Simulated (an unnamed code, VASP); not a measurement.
Two plane-wave programs on TlBr

Contents of POSCAR:

```
TlBr
1.0
    3.9949064133      0.0000000000      0.0000000000
    0.0000000000      3.9949064133      0.0000000000
    0.0000000000      0.0000000000      3.9949064133
Tl Br
1 1
Direct
    0.0000000000      0.0000000000      0.0000000000
    0.5000000000      0.5000000000      0.5000000000
```

The input INCAR.step1:

```
PREC = Accurate ; ENCUT = 520
EDIFF = 1E-5 ; ISMEAR = 0
SIGMA = 0.01 ; LREAL = F
LASPH = T ; NELM = 100
ALGO = Normal ; ISIF = 2
LWAVE = T ; LCHARG = F
NBANDS = 17 ; GGA = PE
```

INCAR.step2

```
PREC = Accurate ; ENCUT = 520
EDIFF = 1E-6 ; ISMEAR = 0
SIGMA = 0.01 ; LREAL = F
LASPH = T ; NELM = 100
ALGO = Normal ; ISIF = 2
LWAVE = F ; LCHARG = F
GGA = PE ; LHFCALC = T
HFSCREEN = 0.2079 ; PRECFOCK = Normal
NBANDS = 17 ; ISTART = 1
```

Contents of KPOINTS:

```
regular mesh
0
Gamma
  4 4 4
```

Input for the unnamed code:

```yaml
crystal:
  lattice:
    - [3.9949064133, 0.0, 0.0]
    - [0.0, 3.9949064133, 0.0]
    - [0.0, 0.0, 3.9949064133]
  atoms:
    - { symbol: Tl, position: [0.0, 0.0, 0.0] }
    - { symbol: Br, position: [0.5, 0.5, 0.5] }
kpoints:
  mp_grid: { grid: [4, 4, 4] }
  band_path:
    path: [[0.0, 0.0, 0.0], [0.0, 0.5, 0.0], [0.5, 0.5, 0.0], [0.5, 0.5, 0.5]]
    npoints: 1
hamiltonian:
  xc: hse06
scf:
  occupations: { method: fixed }
  n_extra_bands: 4
output:
  forces: true
  stress: true
  eigenvalues: true
```

Alike in both runs: task single point; functional HSE06; k mesh 4 × 4 × 4; no spin polarisation.

|  | VASP | unnamed code |
| --- | --- | --- |
| version | VASP 6.6.1 | unnamed code |
| potentials or method | VASP PAW PBE potentials, release 64 (Tl_d, Br) | plane waves, PAW |
| plane-wave cutoff (eV) | 520 | 420 |
| occupations | gaussian, width 0.01 eV | fixed |
| valence electrons in the cell | 20 | 20 |

```tsv
	VASP	unnamed code	unnamed code less VASP
gap on the k mesh at the Fermi level (eV)	2.59	2.58	-0.006
pressure (GPa)	0.7	0.7	+0.05
```

The unnamed code warned: «stress_exchange_threshold_loose».

Caveats: the PAW data sets were made with another functional, which shifts forces and pressure a little (VASP); spin-orbit coupling is left out, which as a rule narrows the gap of such compounds by several tenths of an eV. A k mesh can miss the band edges.
